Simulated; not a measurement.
TlBr built on the CsCl prototype, relaxed with r2SCAN. It is cubic, Pm-3m (No. 221); a = 3.995 Å in the conventional setting, 31.88 Å³ an atom. Tl has 8 Br at 3.46 Å; Br has 8 Tl at 3.46 Å.

The axes x, y and z are those of this cell:
```
Tl Br
1.0
     3.99491    0.00000    0.00000
     0.00000    3.99491    0.00000
     0.00000    0.00000    3.99491
Tl Br
1 1
Direct
  0.00000 0.00000 0.00000
  0.50000 0.50000 0.50000
```

Unstrained: The PBE gap is direct at X: 1.885 eV. The r2SCAN gap is direct at X: 2.325 eV. The HSE06 gap is direct at X: 2.581 eV. Meshes: PBE 6×6×6, r2SCAN 6×6×6, HSE06 4×4×4. Strains are changes of length per length. After each strain the atoms were relaxed again with r2SCAN within the symmetry that the strain leaves, so tilts or polar shifts that break it weren't tested; points keep the names that they have in the unstrained zone. Spin-unpolarised throughout; all numbers are computed.

**Question.** One strain changed the r2SCAN stress by xx +0.67, yy +0.67, zz +0.67 GPa (compression positive) and the gap by -0.068 eV (PBE), -0.065 eV (r2SCAN), -0.081 eV (HSE06). Which kind of strain was it, and roughly how large?

**Answer.** Isotropic -0.84 % on every length. The pattern of the stress gives the kind; the size needs the stiffness, so it is an estimate.

**Question.** Estimate what uniaxial -3.54 % along [111], other directions held does to the gap.

**Answer.** PBE: the gap goes from 1.885 to 1.771 eV (-0.114 eV). r2SCAN: the gap goes from 2.325 to 2.214 eV (-0.111 eV). HSE06: the gap goes from 2.581 to 2.447 eV (-0.134 eV). The r2SCAN energy rises by 5.7 meV an atom.

**Question.** Apply uniaxial -0.85 % along x, other directions held. How far does the gap move, against the unstrained cell?

**Answer.** PBE: the gap goes from 1.885 to 1.821 eV (-0.064 eV); it turns from direct (X) to indirect (X → X [(-1/2, 0, 0)]); least and direct gap lie within 0.04 eV, so its kind isn't settled. r2SCAN: the gap goes from 2.325 to 2.260 eV (-0.065 eV); it turns from direct (X) to indirect (X → X [(-1/2, 0, 0)]); least and direct gap lie within 0.04 eV, so its kind isn't settled. HSE06: the gap goes from 2.581 to 2.509 eV (-0.072 eV); it turns from direct (X) to indirect (X → X [(-1/2, 0, 0)]); least and direct gap lie within 0.04 eV, so its kind isn't settled. The r2SCAN energy rises by 0.4 meV an atom.

Spin-orbit coupling is left out; in compounds of Pb, Bi, Tl or Hg it can lower a gap by up to about 1 eV, split its edges or invert the bands.

The meshes of the hybrids are coarse, so their gaps aren't converged to the digits shown.

Wall time of the runs with 2 atoms in the input: PBE band structure, 1.5 s on 2 threads; PBE single point (3 runs), 3 to 4.5 s each on 4 threads; r2SCAN single point (4 runs), 2.3 to 8.7 s each on 2 to 4 threads; r2SCAN relaxation, 6.1 s on 2 threads; PBE relaxation, 8.4 s on 2 threads; HSE06 single point (4 runs), 22 to 93 s each on 2 to 4 threads. The processor wasn't recorded. Launch command of the longest: `dft run input.yaml --threads 4 --pin off --max-ram 3686MiB --backend cpu --events-out ev --progress --plain --runs-dir out`. This isn't a like-for-like benchmark. The program was a development build.
